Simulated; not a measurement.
These are results of DFT PBE, scalar-relativistic, plane waves, PAW, not measurements. Settings: cutoff 420 eV, Γ-centred meshes spaced at most about 0.3 Å⁻¹, and about 0.25 Å⁻¹ or finer for metals (2π included), Gaussian smearing. Spin is collinear in cells that carry moments; the others ran without spin or lost their moments.

All energies are static (0 K, no zero-point motion).

Question: Order these relaxed structures of Ca3TiN by energy, lowest first, with the energy over the lowest of them.
A. (parallel moments up to 2.4 μB) Space group Pm-3m (No. 221), cubic, a = 4.993 Å. Around Ca lie 2 N at 2.50 Å, 4 Ti at 3.53 Å and 8 Ca at 3.53 Å; Ti has 12 Ca at 3.53 Å; around N lie 6 Ca at 2.50 Å.
B. (no moments) Space group P6/mmm (No. 191), hexagonal, a = 7.074 Å, c = 3.787 Å. Ca has 4 Ca at 3.54 Å, 2 Ti at 3.54 Å, 2 Ca at 3.79 Å and 4 N at 4.01 Å; around Ti lie 2 N at 1.89 Å and 6 Ca at 3.54 Å; N has 2 Ti at 1.89 Å, 2 N at 3.79 Å and 12 Ca at 4.01 Å.

Answer: A (0 meV/atom), B (274 meV/atom). Forms: A antiperovskite type, Pm-3m; B P6/mmm. Counting Ca or Ti atoms around N (for each partner element, those within 1.25 times its shortest distance or 1.15 times the sum of covalent radii, where it is the nearest in units of that sum or under 1.3): A has N 6; B has N 2. Both come from invented guesses. Even the lowest of the cells shown lies +0.03 eV/atom against the elements.

The magnetic state reached may not be the lowest. Cells relaxed within their symmetry can be saddle points. Some structure types and database cells were kept out of the candidates from the start, so a known form may be missing.
